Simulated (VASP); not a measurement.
Cutoff convergence: TaC

System: TaC (rock salt type, first atom moved by 0.06 Å along [111]), 2 atoms in the cell.

```
CELL_PARAMETERS angstrom
0.00000 2.24000 2.24000
2.24000 0.00000 2.24000
2.24000 2.24000 0.00000
ATOMIC_POSITIONS crystal
Ta 0.00773 0.00773 0.00773
C 0.50000 0.50000 0.50000
```

These are results of HSE06, plane waves, standard recommended PAW potentials (VASP), not measurements.

Orbitals from an earlier step on the same cell; potentials Ta_pv C; PREC = Accurate; HFSCREEN = 0.208; HFRCUT = 0; PRECFOCK = Normal; k-mesh 4×4×4 Γ-centred; Fermi–Dirac smearing of 0.1 eV; no spin polarisation; no spin–orbit coupling.

Cutoffs run: 460, 520, 680 eV. At 680 eV the pressure at a fixed basis is -6.07 GPa and the rms force 0.533 eV/Å.

(1) From which of these cutoffs on do the forces lie within 5 meV/Å (rms) of the highest one?

(2) What pressure at a fixed basis does the 460 eV run show?

(3) Give the whole series.

## Answers

(1) Even the lowest tried, 460 eV, does.

(2) -6.00 GPa.

(3) 
```
cutoff (eV)  E − E(top) (meV/atom)  pressure at fixed basis (GPa)  rms force change (meV/Å)
        460                    0.8                          -6.00                       0.5
        520                    1.9                          -5.92                       0.9
        680                    0.0                          -6.07                       0.0
```

The k-mesh is coarse, so these values belong to this mesh and can lie far from the converged ones. Potentials made with PBE were used with another functional.

Time and hardware: 3 timed runs behind this (inputs of 2 atoms) took 3.5 to 11 min of wall time each, on one MPI rank (processor not recorded). Launch command: `vasp_std`. The hosts were shared with other jobs, which can slow a run.
